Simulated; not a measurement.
# Calculated electric field gradients for Li₃AlH₆

The cell is a COD entry (perhaps calculated rather than measured), its atoms then relaxed with PBE in this cell.

```yaml
crystal:
  lattice:
    - [4.00850, 2.31431, 3.15167]
    - [-4.00850, 2.31431, 3.15167]
    - [0.00000, -4.62862, 3.15167]
  atoms:
    - { symbol: Li, position: [0.25102, 0.43258, 0.93868] }
    - { symbol: Li, position: [0.93868, 0.25102, 0.43258] }
    - { symbol: Li, position: [0.43258, 0.93868, 0.25102] }
    - { symbol: Li, position: [0.74898, 0.56742, 0.06132] }
    - { symbol: Li, position: [0.06132, 0.74898, 0.56742] }
    - { symbol: Li, position: [0.56742, 0.06132, 0.74898] }
    - { symbol: Al, position: [0.50000, 0.50000, 0.50000] }
    - { symbol: Al, position: [0.00000, 0.00000, 0.00000] }
    - { symbol: H, position: [0.29543, 0.08941, 0.95127] }
    - { symbol: H, position: [0.95127, 0.29543, 0.08941] }
    - { symbol: H, position: [0.08941, 0.95127, 0.29543] }
    - { symbol: H, position: [0.70457, 0.91059, 0.04873] }
    - { symbol: H, position: [0.04873, 0.70457, 0.91059] }
    - { symbol: H, position: [0.91059, 0.04873, 0.70457] }
    - { symbol: H, position: [0.20433, 0.42735, 0.56877] }
    - { symbol: H, position: [0.56877, 0.20433, 0.42735] }
    - { symbol: H, position: [0.42735, 0.56877, 0.20433] }
    - { symbol: H, position: [0.79567, 0.57265, 0.43123] }
    - { symbol: H, position: [0.43123, 0.79567, 0.57265] }
    - { symbol: H, position: [0.57265, 0.43123, 0.79567] }
```

Atoms are numbered from 1 in the order listed; like atoms form one site, named after its first atom.

Level of theory: DFT, r2SCAN, plane waves and PAW, scalar-relativistic, 500 eV cutoff, Γ-centred 5×5×5 k-points, Fermi–Dirac smearing 0.02 eV.

Conventions: |V_zz| ≥ |V_yy| ≥ |V_xx|, η = (V_xx − V_yy)/V_zz, C_Q = eQV_zz/h. Directions are in the Cartesian axes of the cell vectors above, for the atom listed; none is given where the gradient is under 0.02 or η is above 0.95.

```json
{"site": "Li", "first atom": "1", "first shell": "6 H at 1.90–2.08 Å", "V_zz (10²¹ V/m²)": "-0.048", "η": "0.59", "direction of V_zz (x, y, z)": "0.97 0.20 -0.12"}
{"site": "Al7", "first atom": "7", "first shell": "6 H at 1.75 Å", "V_zz (10²¹ V/m²)": "0.73", "η": "0.00", "direction of V_zz (x, y, z)": "0.00 0.00 1.00"}
{"site": "Al8", "first atom": "8", "first shell": "6 H at 1.75 Å", "V_zz (10²¹ V/m²)": "-0.48", "η": "0.00", "direction of V_zz (x, y, z)": "0.00 0.00 1.00"}
{"site": "H9", "first atom": "9", "first shell": "1 Al at 1.75 Å, 3 Li at 1.93–2.04 Å; also 1 Li at 3.08 Å", "V_zz (10²¹ V/m²)": "0.60", "η": "0.24", "direction of V_zz (x, y, z)": "0.49 0.69 0.53"}
{"site": "H15", "first atom": "15", "first shell": "1 Al at 1.75 Å, 3 Li at 1.90–2.08 Å; also 1 Li at 3.09 Å", "V_zz (10²¹ V/m²)": "0.60", "η": "0.12", "direction of V_zz (x, y, z)": "0.50 0.60 0.63"}
```

An axis of threefold or higher order runs through Al7 and Al8, so V_zz lies along it and η is zero. At H9 and H15 V_zz points along its shortest bond, to Al (within 7°) in each case.

With these PAW files V_zz is typically within 2 to 3 % of all-electron values, but misses above 10 % occur on Al.

The run took 33 s of wall time (33 s of CPU time) and 0.84 GiB at its peak, on 1 thread of Arm Neoverse V1 (aarch64; 8 cores open to the job, memory cap 2.5 GiB, no GPU), a shared host with a load of 0.8 a core.
